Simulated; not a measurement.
## Structure search: one In₃I₂F candidate

The calculation used DFT PBE, scalar-relativistic, plane waves, PAW. Cutoff 420 eV, Gaussian smearing, Γ-centred meshes. Cell and atoms relax first on a coarse mesh and then on a converged one. In between, the cell is made exact in the group found at 0.06 Å. The steps can't lower the symmetry of their start. No spin polarisation in the relaxation; trial moments died out in a coarse test.

A trial structure of In₃I₂F was built thus: CeSi2Ir3 type (P6/mmm) distorted into a subgroup (P-62m, No. 189) (largest shift (Å) 0.45). The dimensions are guesses.

```
In I F
1.0
     6.51149    0.00000    0.00000
    -3.25575    5.63912    0.00000
     0.00000    0.00000    4.54780
In I F
3 2 1
Direct
  0.43213 0.00000 0.50000
  0.00000 0.43213 0.50000
  0.56787 0.56787 0.50000
  0.66667 0.33333 0.00000
  0.33333 0.66667 0.00000
  0.00000 0.00000 0.00000
```

Energies over the elements count from the elements' standard structures at the same level (F₂ as a molecule), with no fitted energy shifts.

Q: Where does the relaxation end?

A: The symmetry stays P-62m (No. 189). The volume per atom grows by 22.0 %, from 27.8 to 34.0 Å³. The shortest distance goes from 2.98 Å (In–I) to 2.86 Å (In–F). The ratio c/a of the conventional cell changes by a factor of 0.78. The energy falls by about 0.68 eV/atom (the start's value is from the coarse mesh). The end is written in a standard setting, so origin, axes and order of atoms can differ from the start's. Conventional cell: a = 7.544 Å, c = 4.134 Å. In has 2 F at 2.86 Å, 2 In at 3.43 Å and 4 I at 3.50 Å; I has 6 In at 3.50 Å, 5 I at 4.13–4.36 Å and 3 F at 4.36 Å; around F lie 6 In at 2.86 Å, 2 F at 4.13 Å and 6 I at 4.36 Å (long against covalent radii, as for large ions).

Space group P-62m (No. 189). a = 7.544 Å, b = 7.544 Å, c = 4.134 Å, α = 90.00°, β = 90.00°, γ = 120.00°
| atom | site | symmetry | x | y | z |
| --- | --- | --- | --- | --- | --- |
| In | 3g | m2m | 0.2625 | 0.0000 | 0.5000 |
| I | 2c | -6.. | 0.6667 | 0.3333 | 0.0000 |
| F | 1a | -62m | 0.0000 | 0.0000 | 0.0000 |

Q: How does it come out in energy, and is it a metal?

A: The formation energy is −0.776 eV/atom. The gap on the 6×6×8 mesh of the 6-atom cell is 1.08 eV.

It lies below the elements, which doesn't yet make it stable against other compounds or structures.

The last run used Gaussian smearing of 0.02 eV. These runs have no spin–orbit coupling, which can matter for I. Kohn–Sham gaps at this level usually fall short of measured ones. The missing spin–orbit coupling can work the other way here. The reference form of I is held partly by dispersion forces, which this level lacks. Symmetry constrained the relaxation, so the result can be a saddle point. In all, the 3 runs took 4.4 min on 1 thread of Intel(R) Xeon(R) Processor @ 2.70GHz, with other jobs on the host.
